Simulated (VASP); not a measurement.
From an unnamed-code input to VASP: SiGe (distorted ordered alloy on diamond lattice)

Unnamed-code input

```yaml
crystal:
  lattice:
    - [1.8625, 1.1008, 6.4245]
    - [-1.9854, 1.1529, 6.4529]
    - [-0.0163, -2.2249, 6.4336]
  atoms:
    - { symbol: Si, position: [0.1925, 0.196, 0.1699] }
    - { symbol: Ge, position: [0.6885, 0.6969, 0.682] }
    - { symbol: Si, position: [0.8151, 0.8177, 0.8167] }
    - { symbol: Ge, position: [0.3134, 0.311, 0.3063] }
kpoints:
  mp_grid: { grid: [6, 6, 6] }
hamiltonian:
  xc: pbesol
scf:
  occupations: { method: fermi_dirac, width: 0.02 }
  n_extra_bands: 5
output:
  forces: true
  stress: true
  eigenvalues: true
```

Task: Write VASP inputs for this cell and level of theory.

Result: 

INCAR

```
IBRION = -1
ISIF = 2
NELM = 120
LCHARG = .FALSE.
SIGMA = 0.02
PREC = Accurate
LWAVE = .FALSE.
LREAL = .FALSE.
NBANDS = 26
ENCUT = 520
NSW = 0
ISMEAR = -1
EDIFF = 1E-7
LASPH = .TRUE.
GGA = PS
```

KPOINTS

```
KPOINTS created by Atomic Simulation Environment
0
Gamma
6 6 6
0 0 0
```

POSCAR

```
Si Ge
 1.0000000000000000
     1.8625000000000000    1.1008000000000000    6.4245000000000001
    -1.9854000000000001    1.1529000000000000    6.4528999999999996
    -0.0163000000000000   -2.2248999999999999    6.4336000000000002
 Si  Ge
   2   2
Cartesian
 -0.0333765200000000  0.0598618900000001  3.5945532899999999
 -0.1186500399999998  0.0229125800000003 15.7674673999999992
 -0.1124106100000000  0.0439750099999999 13.3080094600000010
 -0.0387445900000000  0.0220557500000000  5.9909018800000000
```

VASP ran with the recommended PBE PAW datasets (36 valence electrons in the cell). Other inputs would serve too.

```csv
,unnamed code,VASP
gap between bands v and c on the k mesh,0.02 eV,0.02 eV
least direct gap on the k mesh,0.35 eV,0.35 eV
pressure,2.5 GPa,2.5 GPa
largest force,1.15 eV/Å,1.15 eV/Å
```

The two codes use different PAW datasets and cutoffs. VASP's cell holds 36 valence electrons and the unnamed code's 36. The unnamed code's stress includes a Pulay correction; VASP's doesn't.

The PBEsol single point behind this (4 atoms in its input) needed 4.9 min of wall time on one MPI rank of Intel Xeon 6975P-C. Launch command: `mpirun -np 1 vasp_std`. The host was shared, so the time is rough.
